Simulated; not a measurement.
Start of a relaxation of InCuO:

```
CELL_PARAMETERS angstrom
2.13481 1.23253 3.59003
-2.13481 1.23253 3.59003
0.00000 -2.46507 3.59003
ATOMIC_POSITIONS crystal
In 0.13606 0.13606 0.13606
Cu 0.53318 0.53318 0.53318
O 0.73033 0.73033 0.73033
```

Computed with DFT PBE, scalar-relativistic, plane waves, PAW. Cutoff 420 eV, Gaussian smearing, Γ-centred meshes. Cell and atoms relax first on a coarse mesh, the cell is then made exact in the group found at 0.06 to 0.08 Å, and last on a converged mesh; the steps can't lower the symmetry of their start. Collinear spin, starting moments Cu 1.0 μB; the moments died out early, so the last step has no spin.

A guess keeps its type if space group and coordination stay and the shape of the cell changes little (axis ratios within about 15 %, angles within 6°); the volume may change.

**Question.** Does it keep its structure type, or change into something else?

**Answer.** It doesn't keep its type. The symmetry stays R3m (No. 160). The volume per atom shrinks by 16.9 %, from 18.9 to 15.7 Å³. The shortest distance goes from 2.12 Å (Cu–O) to 1.92 Å (Cu–O). The ratio c/a of the conventional cell changes by a factor of 1.81. Counting neighbours within 15 % of an atom's shortest distance, the start has Cu 1, In 6, O 1 and the end Cu 1, In 3, O 1. In detail, at the end In has 3 O at 2.22 Å and 3 Cu at 2.72 Å; around Cu lie 1 O at 1.92 Å and 3 In at 2.72 Å; O has 1 Cu at 1.92 Å and 3 In at 2.22 Å.

```cif
data_structure
_symmetry_space_group_name_H-M 'P 1'
_symmetry_Int_Tables_number 1
_cell_length_a 5.3579
_cell_length_b 5.3579
_cell_length_c 5.3579
_cell_angle_alpha 35.822
_cell_angle_beta 35.822
_cell_angle_gamma 35.822
_cell_volume 47.11
loop_
_atom_site_label
_atom_site_type_symbol
_atom_site_fract_x
_atom_site_fract_y
_atom_site_fract_z
_atom_site_occupancy
In1 In 0.88461 0.88461 0.88461 1
Cu1 Cu 0.42183 0.42183 0.42183 1
O1 O 0.29399 0.29399 0.29399 1
```

The last run used a 12×12×12 mesh for its 3-atom cell and Gaussian smearing of 0.10 eV. No Hubbard U is applied to the 3d shell of Cu. A structure relaxed within its symmetry needn't be a true minimum. Another cell of the same search, in Pmmn, lies 43 meV/atom lower, so this cell isn't the stable form at this level.

Run times: 4 of the runs behind this (inputs of 3 to 6 atoms; 1 unconverged or failed) lasted 72 s to 8.9 min of wall time each, on one thread of Intel Xeon at 2.5 GHz (Skylake/Cascade Lake). Launch command: `dft run input.yaml --threads 1 --pin off --max-ram 2560MiB --backend cpu --events-out ev --progress --plain --runs-dir out`. The hosts were shared with other jobs. The program was a development build.
